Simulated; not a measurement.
# Structure relaxation of Cs₃GeO₃

All numbers below come from an electronic-structure code, DFT PBE, scalar-relativistic, plane waves, PAW. Cutoff 420 eV, Γ-centred k mesh, Gaussian smearing, no spin polarisation in the final step.

The start puts Cs₃GeO₃ on the sites of a reported Ca3PCl3 cell (Pm-3m, No. 221), with Ge in place of P, Cs in place of Ca, O in place of Cl, at a guessed volume.

```xyz
7
Lattice="5.7142 0.0000 0.0000 0.0000 5.7142 0.0000 0.0000 0.0000 5.7142" Properties=species:S:1:pos:R:3 pbc="T T T"
Cs    2.8571    0.0000    0.0000
Cs    0.0000    2.8571    0.0000
Cs    0.0000    0.0000    2.8571
Ge    0.0000    0.0000    0.0000
O     0.0000    2.8571    2.8571
O     2.8571    0.0000    2.8571
O     2.8571    2.8571    0.0000
```

Cell and atoms relax at zero pressure; the relaxation can't lower the symmetry of the start. After a coarse first stage the cell is made exact in the group found at 0.06 Å.

Formation energies are uncorrected and refer to the elements' standard structures at the same level (O₂ as a molecule).

Question: Describe the relaxed structure.

Answer: It keeps Pm-3m (No. 221). Conventional cell: a = 6.281 Å. Around Cs lie 2 Ge at 3.14 Å and 4 O at 3.14 Å; Ge is coordinated by 6 Cs at 3.14 Å; O is coordinated by 4 Cs at 3.14 Å.

```cif
data_structure
_symmetry_space_group_name_H-M 'Pm-3m'
_symmetry_Int_Tables_number 221
_cell_length_a 6.2811
_cell_length_b 6.2811
_cell_length_c 6.2811
_cell_angle_alpha 90.000
_cell_angle_beta 90.000
_cell_angle_gamma 90.000
_cell_volume 247.80
loop_
_atom_site_label
_atom_site_type_symbol
_atom_site_symmetry_multiplicity
_atom_site_Wyckoff_symbol
_atom_site_fract_x
_atom_site_fract_y
_atom_site_fract_z
_atom_site_occupancy
Cs1 Cs 3 d 0.50000 0.00000 0.00000 1
Ge1 Ge 1 a 0.00000 0.00000 0.00000 1
O1 O 3 c 0.00000 0.50000 0.50000 1
```

Question: What are its volume, energy, density and gap?

Answer: The volume per atom is 35.40 Å³. The density is 3.48 g/cm³. The energy over the elements is 0.58 eV/atom and the gap on the 6×6×6 mesh is 0 eV (a metal).

The final run used a 6×6×6 mesh on its 7-atom cell and 0.10 eV smearing. The k mesh leaves about 4 meV/atom of noise in metals. A structure relaxed within its symmetry needn't be a true minimum.

Cost: 4 runs of about 3.3 core-minutes in all, on Arm Neoverse V1 (shared hosts).